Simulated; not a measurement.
# A trial form of BeCd3Te4

The calculation used DFT PBE, scalar-relativistic, plane waves, PAW. Cutoff 420 eV, Gaussian smearing, Γ-centred meshes. Cell and atoms relax first on a coarse mesh, the cell is then made exact in the group found at 0.06 to 0.08 Å, and last on a converged mesh; the steps can't lower the symmetry of their start. No spin polarisation.

Recipe of this trial structure of BeCd3Te4: species swapped into a database cell of InGa3N4 (P3m1, No. 156), with Be on the In sites, Cd on the Ga sites and Te on the N sites. Lengths were set from tabulated atomic sizes, so they are only a guess.

```cif
data_structure
_symmetry_space_group_name_H-M 'P3m1'
_symmetry_Int_Tables_number 156
_cell_length_a 4.0050
_cell_length_b 4.0050
_cell_length_c 13.1157
_cell_angle_alpha 90.000
_cell_angle_beta 90.000
_cell_angle_gamma 120.000
_cell_volume 182.20
loop_
_atom_site_label
_atom_site_type_symbol
_atom_site_symmetry_multiplicity
_atom_site_Wyckoff_symbol
_atom_site_fract_x
_atom_site_fract_y
_atom_site_fract_z
_atom_site_occupancy
Be1 Be 1 a 0.00000 0.00000 0.99853 1
Cd1 Cd 1 c 0.66667 0.33333 0.25949 1
Cd2 Cd 1 c 0.66667 0.33333 0.73801 1
Cd3 Cd 1 a 0.00000 0.00000 0.49822 1
Te1 Te 1 c 0.66667 0.33333 0.07996 1
Te2 Te 1 c 0.66667 0.33333 0.55597 1
Te3 Te 1 a 0.00000 0.00000 0.31644 1
Te4 Te 1 a 0.00000 0.00000 0.79518 1
```

Energies over the elements count from the elements' standard structures at the same level, with no fitted energy shifts.

Problem. Which structure results?

Solution. The symmetry stays P3m1 (No. 156). The volume per atom grows by 43.9 %, from 22.8 to 32.8 Å³. The shortest distance goes from 2.35 Å (Cd–Te) to 2.45 Å (Be–Te). Conventional cell: a = 4.494 Å, c = 14.989 Å. Around Be lie 1 Te at 2.45 Å and 3 Te at 2.68 Å; Cd on its first site is surrounded by 4 Te at 2.82–2.85 Å; Cd on its second site has 4 Te at 2.82–2.83 Å; around Cd on its third site lie 4 Te at 2.82–2.83 Å; around Te on its first site lie 3 Be at 2.68 Å and 1 Cd at 2.85 Å; 3 more sites not described.

```
Be Cd Te
1.0
     4.49395    0.00000    0.00000
    -2.24698    3.89188    0.00000
     0.00000    0.00000   14.98889
Be Cd Te
1 3 4
Direct
  0.00000 0.00000 0.99709
  0.66667 0.33333 0.23321
  0.66667 0.33333 0.75962
  0.00000 0.00000 0.49671
  0.66667 0.33333 0.04316
  0.66667 0.33333 0.57063
  0.00000 0.00000 0.30757
  0.00000 0.00000 0.83381
```

Problem. How does it come out in energy, and is it a metal?

Solution. The formation energy is −0.358 eV/atom and the gap on the 6×6×2 mesh of the 8-atom cell is 0.89 eV.

The last run used Gaussian smearing of 0.02 eV. Spin–orbit coupling, which can matter for Te, is left out. Kohn–Sham gaps at this level usually fall short of measured ones. The missing spin–orbit coupling can work the other way here. The reference form of Te is held partly by dispersion forces, which this level lacks. A structure relaxed within its symmetry needn't be a true minimum. Another cell of the same search, in Pmn2_1, lies 61 meV/atom lower, so this cell isn't the stable form at this level.

Run times: 3 of the runs behind this (PBE cell relaxation; inputs of 8 to 16 atoms) took 2.1 to 2.9 min of wall time each, on 1 to 4 threads of Intel Xeon Platinum 8259CL (Skylake/Cascade Lake). Launch command of the longest: `dft run input.yaml --threads 1 --pin off --max-ram 2560MiB --backend cpu --events-out ev --progress --plain --runs-dir out`. The hosts were shared, and the program was a development build.
